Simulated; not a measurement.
Clean, relaxed (001) surface of LaSi₂, space group I4_1/amd (No. 141) (top face towards +c; held atoms: 1, 2, 3, 4, 5, 6):

```
CELL_PARAMETERS angstrom
4.33122 0.00000 0.00000
0.00000 4.33122 0.00000
0.00000 0.00000 29.79239
ATOMIC_POSITIONS crystal
Si 0.00000 0.50000 0.28531
La 0.50000 0.00000 0.32490
Si 0.00000 0.50000 0.36450
Si 0.00000 0.00000 0.40204
La 0.50000 0.50000 0.44163
Si 0.00000 0.00000 0.48123
Si 0.50000 0.00000 0.51813
La 0.00000 0.50000 0.55662
Si 0.50000 0.00000 0.59722
Si 0.50000 0.50000 0.63465
La 0.00000 0.00000 0.67826
Si 0.50000 0.50000 0.71114
```

Computed with an electronic-structure code, DFT PBE, scalar-relativistic, plane waves, PAW. Plane waves to 420 eV, a k mesh through Γ of 7×7×1 on the computed 12-atom cell and Gaussian smearing (0.10 eV); no spin polarisation. A dipole correction removes the field between periodic images along c.

E_ads counts from the clean slab and the free adsorbate (spin-polarised where it has unpaired electrons); negative means bound.  With the adsorbate the cell is lengthened along c to keep the vacuum.

Q: Cl (atom) is put at the bridge (Si-La) at (0.25, 0.75) site, one adsorbate per 18.8 Å². What structure does it relax to?

A: E_ads = -3.10 eV. Contacts: Cl–Si 2.22 Å, Cl–La 3.00 Å.

```
CELL_PARAMETERS angstrom
4.33122 0.00000 0.00000
0.00000 4.33122 0.00000
0.00000 0.00000 31.79239
ATOMIC_POSITIONS crystal
Si 0.00000 0.50000 0.26736
La 0.50000 0.00000 0.30447
Si 0.00000 0.50000 0.34157
Si 0.00000 0.00000 0.37675
La 0.50000 0.50000 0.41385
Si 0.00000 0.00000 0.45096
Si 0.49975 0.00253 0.48557
La 0.00347 0.50278 0.52214
Si 0.51264 0.00643 0.55949
Si 0.49785 0.50859 0.59385
La 0.03061 0.98128 0.63300
Si 0.58851 0.45091 0.66544
Cl 0.30749 0.71554 0.71138
```

Each end is the local minimum or symmetric point that its start leads to. On a slab this thin, differences under about 0.1 eV aren't settled.

Spin-orbit coupling is left out, which matters for the bands of heavy elements. Spin polarisation was left out, and a magnetic state may lie lower.

Half the bond energy of Cl2 is 1.43 eV at this level, so against ½ Cl2 the lowest end of the 3 starts lies at -3.10 + 1.43 = -1.67 eV: splitting Cl2 onto such sites is downhill at this coverage (electronic energies alone, barriers aside).

Wall time of the runs, where recorded: PBE cell relaxation (6 atoms), 49 s; PBE relaxation (4 runs, 12 to 13 atoms), 50 s to 2.6 min each. They ran on 4 threads of Intel Xeon Platinum 8488C (Sapphire Rapids). Launch command: `dft run input.yaml --threads 4 --pin off --max-ram 10240MiB --backend cpu --events-out ev --progress --plain --runs-dir out`. The times give a sense of scale, and aren't a controlled comparison. The hosts were shared, and the program was a development build.
